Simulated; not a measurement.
Input and command of a calculation (plane waves; scalar-relativistic PAW potentials unless the input names others):

```yaml
crystal:
  lattice:
    - [4.992917, 2.845322, 0.313897]
    - [0.637746, 5.14824, 4.891029]
    - [4.909125, -2.132995, 5.014818]
  atoms:
    - { symbol: V, position: [0.4835641908, 0.3610416304, 0.8235451571] }
    - { symbol: V, position: [0.8910746483, 0.0331301375, 0.709011589] }
    - { symbol: V, position: [0.5159587956, 0.9330917552, 0.8667774777] }
    - { symbol: V, position: [0.5232025539, 0.2061846149, 0.5548772296] }
    - { symbol: Sn, position: [0.1199099029, 0.6286839646, 0.5778177898] }
    - { symbol: Sn, position: [0.0851037129, 0.0427378947, 0.2480412307] }
    - { symbol: Sn, position: [0.5183624451, 0.8094817795, 0.5503468618] }
    - { symbol: Sn, position: [0.9140664843, 0.6570918213, 0.0539341304] }
    - { symbol: Au, position: [0.9926715515, 0.2781487379, 0.8712798141] }
    - { symbol: Au, position: [0.5979852744, 0.0864667458, 0.169265415] }
    - { symbol: Au, position: [0.9297539367, 0.404365252, 0.4396449193] }
    - { symbol: Au, position: [0.4217200674, 0.5551823494, 0.1390604665] }
basis:
  precision: f64
kpoints:
  mp_grid: { grid: [8, 5, 5] }
hamiltonian:
  xc: lda
scf:
  occupations: { method: gaussian, width: 0.1 }
  eigensolver: { kind: davidson }
output:
  forces: true
  eigenvalues: true
  stress: true
```

```bash
dft run input.yaml --threads 4 --pin off --max-ram 9216MiB --backend cpu --events-out ev --progress --plain --runs-dir out
```

Abridged log:
```
Basis set: ecut = 420 eV, 4529 PW (Γ)
Bands: 111, of which v1, the nominal top of the filled ones, is band 92 counted from 1 (91 counted from 0)
Symmetry: 1 space group operations
k-points: 101 of 200 (time reversal used)
SCF iter   1: F=—  HF=-86419.253291 eV  |F-HF|=—  |Δ(HF+E_count)|=         —  Δρ=1.19e-2  dr2=4.36e-1  ethr=1.77e-3  ⟨swp⟩=7.0  Hψ=48329  notcnv=1
SCF iter   2: F=—  HF=-86419.215905 eV  |F-HF|=—  |Δ(HF+E_count)|=   3.74e-2  Δρ=6.42e-3  dr2=1.48e-1  ethr=2.37e-4  ⟨swp⟩=3.0  Hψ=21910  notcnv=0  defer=25
SCF iter   3: F=—  HF=-86419.202487 eV  |F-HF|=—  |Δ(HF+E_count)|=   1.34e-2  Δρ=8.03e-4  dr2=2.74e-3  ethr=1.97e-6  ⟨swp⟩=4.5  Hψ=48738  notcnv=0  defer=1
SCF iter   4: F=—  HF=-86419.202164 eV  |F-HF|=—  |Δ(HF+E_count)|=   3.23e-4  Δρ=2.88e-4  dr2=4.15e-4  ethr=1.49e-6  ⟨swp⟩=2.0  Hψ=20606  notcnv=0  defer=1
SCF iter   5: F=—  HF=-86419.202110 eV  |F-HF|=—  |Δ(HF+E_count)|=   5.45e-5  Δρ=7.64e-5  dr2=2.20e-5  ethr=2.25e-7  ⟨swp⟩=4.0  Hψ=22947  notcnv=0  defer=2
SCF iter   6: F=—  HF=-86419.202110 eV  |F-HF|=—  |Δ(HF+E_count)|=   7.41e-9  Δρ=3.23e-5  dr2=3.83e-6  ethr=1.20e-8  ⟨swp⟩=4.0  Hψ=26824  notcnv=0  defer=1
SCF iter   7: F=—  HF=-86419.202109 eV  |F-HF|=—  |Δ(HF+E_count)|=   6.71e-7  Δρ=9.65e-6  dr2=5.37e-7  ethr=2.08e-9  ⟨swp⟩=3.0  Hψ=22396  notcnv=0  defer=1
SCF iter   8: F=-86419.202109 eV  HF=-86419.202109 eV  |F-HF|=5.23e-8  |Δ(HF+E_count)|=   8.06e-8  Δρ=4.01e-6  dr2=6.96e-8  ethr=2.92e-10  ⟨swp⟩=4.0  Hψ=25547  notcnv=0  defer=1
SCF 1 converged in 8 iterations: F = -86419.202109 eV  dr2 = 6.96e-8
  Residual-converged pass: ⟨swp⟩=3.8  Hψ=27395  notcnv=0  max |occ|·‖R‖ = 6.6e-6 eV (tolerance 6.7e-6 eV) dr2=6.89e-8  dr2_onsite=6.61e-9  max |Δocc| = 2.5e-8
SCF converged after 8 iterations
Free energy (F): -86419.202109 eV
Harris-Foulkes:  -86419.202109 eV  (|F-HF|=5.23e-8)
Internal energy: -86419.166741 eV  (E = F + TS)
E sigma→0 (E₀):  -86419.184425 eV
Entropy (-TS):   -0.035368 eV (-2.947 meV/atom)
Fermi energy:    14.709317 eV
--- Forces (eV/Å), atoms counted from 1 ---
  atom   1  V      0.10579859    -0.04053318    -0.36772608
  atom   2  V     -0.41785870    -0.13832242     0.25296454
  atom   3  V      0.09677415     0.35784029     0.07335697
  atom   4  V      0.31833827    -0.18548616     0.23061440
  atom   5  Sn     0.04332658    -0.13087077    -0.10979354
  atom   6  Sn    -0.04927723     0.14458661     0.00425411
  atom   7  Sn     0.02543190     0.11428296     0.03654147
  atom   8  Sn    -0.01667844    -0.04761046     0.02308454
  atom   9  Au    -0.02955671    -0.02947090    -0.06321539
  atom  10  Au    -0.05745617     0.09906689    -0.03502198
  atom  11  Au     0.01101043    -0.10250042     0.10042899
  atom  12  Au    -0.02983890    -0.04110688    -0.14521989
--- Stress (GPa, compression-positive) ---
       -8.301164      -0.020670      -0.050152
       -0.020670      -8.679790      -0.017990
       -0.050152      -0.017990      -8.865607
  P = ⅓ Tr σ = -8.6155 GPa (-86.155 kbar)
```

Apart from outputs and empty bands, the input differs from a reference run on usual settings in scf.eigensolver.kind: not typed → "davidson"; basis.precision: not typed → "f64"; hamiltonian.xc: "pbe" → "lda"; basis.ecutwfc: 420 → not typed. The reference, at the same geometry (not necessarily relaxed), gave pressure 0.02 GPa, largest force 0.046 eV/Å, no gap on the mesh. This run converged in 8 SCF iterations (reference: 9) with a total energy on another zero, pressure -8.62 GPa, largest force 0.508 eV/Å, no gap on the mesh.

It took 120 s on 4 threads of Intel(R) Xeon(R) Platinum 8259CL CPU @ 2.50GHz (Skylake/Cascade Lake), on a shared host, peak memory 1.7 GiB.